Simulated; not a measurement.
A crystal relaxed with r2SCAN in a plane-wave code has space group Amm2 (No. 38) and a = 3.865 Å, b = 7.817 Å, c = 11.094 Å.

```tsv
atom	site	x	y	z
B	2a	0.0000	0.5000	0.4977
B	4e	0.5000	0.7474	0.2506
Xx	2a	0.0000	0.5000	0.9988
Sb	2b	0.5000	0.5000	0.6240
Sb	4d	0.0000	0.2339	0.8674
Sb	2b	0.5000	0.5000	0.1434
```

With r2SCAN the valence top lies at Γ and the conduction bottom at T, 0.20 eV higher; the smallest vertical gap, at Γ, is 0.22 eV. Least and direct gap differ so little that the kind isn't settled. A second conduction valley, at Γ, lies only 16 meV higher, so their order isn't settled. HSE06 gives an indirect gap of 0.60 eV, from Γ to T; the least direct gap is 0.66 eV at Γ. With PBE the valence top lies at Γ and the conduction bottom at T, 0.07 eV higher; the smallest vertical gap, at Γ, is 0.08 eV. (This is within a few times the smearing of 0.02 eV, so the filling near the edges can be smeared.) Least and direct gap differ so little that the kind isn't settled. A second conduction valley, at Γ, lies only 6 meV higher, so their order isn't settled. Meshes: r2SCAN 6×4×4, HSE06 4×2×2, PBE 6×4×4.

**Question.** Which element is Xx?
A. In
B. Al
C. Tl
D. Ga

**Answer.** B. Xx is Al: AlB3Sb4, ordered on the zincblende lattice (Amm2) with 8 atoms a cell. B is surrounded by 4 Sb at 2.33–2.39 Å; B is surrounded by 4 Sb at 2.27–2.42 Å; Al is surrounded by 4 Sb at 2.51–2.54 Å; Sb is surrounded by 4 B at 2.39–2.42 Å; Sb is surrounded by 3 B at 2.33 Å and 1 Al at 2.54 Å; Sb is surrounded by 2 B at 2.27 Å and 2 Al at 2.51 Å.

These are computed values for a spin-unpolarised cell that may be hypothetical; none is a measurement.

No spin-orbit coupling is included; it can move band edges with weight on the heavy atoms by tenths of an eV.

Gaps or overlaps of about a tenth of an eV are at the limit of these meshes: between the points read a gap can be smaller or closed.

The meshes of the hybrids are coarse, so their gaps aren't converged to the digits shown.

Wall-clock times with 8 atoms in the input: r2SCAN single point, 22 s; PBE band structure, 25 s; PBE relaxation, 85 s; r2SCAN relaxation, 1.7 min; HSE06 single point, 3.7 min. They ran on 4 threads of Intel Xeon at 2.5 GHz (Skylake/Cascade Lake). Launch command: `dft run input.yaml --threads 4 --pin off --max-ram 6451MiB --backend cpu --events-out ev --progress --plain --runs-dir out`. The times give a sense of scale, and aren't a controlled comparison. The hosts were shared, so the times are rough. The program was a development build.
